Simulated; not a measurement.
Several faces are cut from this relaxed crystal of LaAs:

```yaml
crystal:
  lattice:
    - [0.00000, 3.09704, 3.09704]
    - [3.09704, 0.00000, 3.09704]
    - [3.09704, 3.09704, 0.00000]
  atoms:
    - { symbol: La, position: [0.50000, 0.50000, 0.50000] }
    - { symbol: As, position: [0.00000, 0.00000, 0.00000] }
```

Miller indices refer to the conventional cell, a = 6.194 Å, b = 6.194 Å, c = 6.194 Å, α = 90.00°, β = 90.00°, γ = 90.00°.

Theory: DFT PBE, scalar-relativistic, plane waves, PAW. Cutoff 420 eV, Γ-centred meshes, Gaussian smearing of 0.10 eV, no spin polarisation.

All atoms of each slab relax at the bulk's in-plane cell, with a dipole correction; γ is the mean of a slab's two faces. Bonds are neighbours within 10 % of the shortest distances in the bulk.

**Question.** How do these faces compare: (100), ending in LaAs; (110), ending in LaAs; (111), ending in As and La?

**Answer.** 
```json
{"face": "(100), ending in LaAs", "planes": "4", "thickness (Å)": "9.3", "area (Å²)": "19.18", "cut bonds per Å²": "0.104", "γ as cut (J/m²)": "0.57", "γ relaxed (J/m²)": "0.56"}
{"face": "(110), ending in LaAs", "planes": "5", "thickness (Å)": "8.8", "area (Å²)": "27.13", "cut bonds per Å²": "0.147", "γ as cut (J/m²)": "1.18", "γ relaxed (J/m²)": "1.11"}
{"face": "(111), ending in As and La", "planes": "6", "thickness (Å)": "8.9", "area (Å²)": "16.61", "cut bonds per Å²": "0.181", "γ as cut (J/m²)": "2.14", "γ relaxed (J/m²)": "2.03"}
```

Faces whose slabs rebuild by over 0.8 Å, distort in their middle or lose their symmetry through the k mesh, and polar cuts of insulators, are left out. Of the terminations computed for a plane the cheapest is shown.

The slabs are thin, so differences under about 0.05 J/m² or 0.1 eV aren't settled, and faces are 1×1 cells, without the reconstructions that some real ones have. Spin-orbit coupling is left out, which matters for the bands of heavy elements. The rocksalt structure is a prototype's; whether LaAs takes it wasn't checked. The electron density reaches far into the vacuum, where a semilocal potential decays too fast, so work functions are less certain.

The order follows the density of bonds that each cut crosses: the fewer, the cheaper the face.

The (100) face is clearly the cheapest, at 0.56 J/m² after relaxation, but the energies climb faster than the density of cut bonds, so a fixed cost per bond doesn't account for them. In rocksalt, a surface atom loses one of its six neighbours on (100), two on (110) and three on (111), and each further loss probably costs more because the remaining bonds and the Madelung field compensate less well. On (111) there is also polarity: La and As layers alternate, and the charge needed to offset their dipole has to come from carriers at the two ends, which a semimetal or narrow-gap pnictide can supply, though at a price.

Relaxation lowers the more open faces somewhat but leaves the order intact. Because (110) lies well above the limit at which it would bevel the edges of a cube, these energies favour {100} cleavage and cube edges without (110) facets. Whether (111) could truncate the corners remains open, since the mean hides how the energy divides between the As and La ends, which depends on the chemical potentials.

Wall time of the runs, where recorded: PBE single point (6 runs, 2 to 10 atoms), 3.6 to 87 s each; PBE cell relaxation (3 runs, 2 atoms), 7.3 to 12 s each; PBE relaxation (3 runs, 6 to 10 atoms), 54 s to 5.8 min each. They ran on 2 threads of Arm Neoverse V1 or Intel Xeon Platinum 8488C (Sapphire Rapids). Launch command: `dft run input.yaml --threads 2 --pin off --max-ram 5632MiB --backend cpu --events-out ev --progress --plain --runs-dir out`. This isn't a like-for-like benchmark. The hosts were shared, and the program was a development build.
